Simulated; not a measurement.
Computed with DFT PBE, scalar-relativistic, plane waves, PAW. Each cell gets a short relaxation within its symmetry: 420 eV, a coarse mesh through Γ, smearing of 0.2 eV, at most 16 steps to 0.08 eV/Å and 0.8 GPa. No spin polarisation. Energies are free energies per atom, good to about 0.1 eV/atom between metallic cells, end volumes are rough, and groups of ends are read at 0.1 Å.

Two trial cells of TiRu₄, not yet relaxed:

A.

```
Ti Ru
1.0
     4.36449    0.00000    0.00000
     0.00000    4.36449    0.00000
     0.00000    0.00000    4.36449
Ti Ru
1 4
Direct
  0.00000 0.00000 0.00000
  0.24378 0.75622 0.75622
  0.75622 0.24378 0.75622
  0.75622 0.75622 0.24378
  0.24378 0.24378 0.24378
```

B.

```
Ti Ru
1.0
     2.79285    0.00000    0.00000
    -1.39643    2.41868    0.00000
     0.00000    0.00000    8.98036
Ti Ru
1 4
Direct
  0.00000 0.00000 0.00000
  0.33333 0.66667 0.86586
  0.33333 0.66667 0.37680
  0.66667 0.33333 0.13414
  0.66667 0.33333 0.62320
```

Task: Which is lower as given, and which after relaxing?

Result: As given, B is lower by 0.81 eV/atom. Relaxed, B is lower by 0.99 eV/atom, so the order holds. A goes from P-43m at 16.6 Å³/atom to P-43m at 16.7 Å³/atom and gains 2.26 eV/atom. B goes from P-3m1 at 12.1 Å³/atom to P-3m1 at 14.3 Å³/atom and gains 2.44 eV/atom. The closest pair in A goes from Ti–Ru at 1.84 Å to Ti–Ru at 2.27 Å. The closest pair in B goes from Ti–Ru at 2.01 Å to Ru–Ru at 2.60 Å. At the end: counting all near atoms (those within 1.25 times the shortest distance at each site), A has Ti 4, Ru 4 and B has Ti 12, Ru 12.

Cost: of two of the runs behind this (PBE cell relaxation; inputs of 5 atoms), the shorter took 15 s of wall time and the longer 23 s, on one thread of Intel Xeon Platinum 8488C (Sapphire Rapids). Launch command: `dft run input.yaml --threads 1 --pin off --max-ram 2560MiB --backend cpu --events-out ev --progress --plain --runs-dir out`. The hosts were shared with other jobs. The program was a development build.
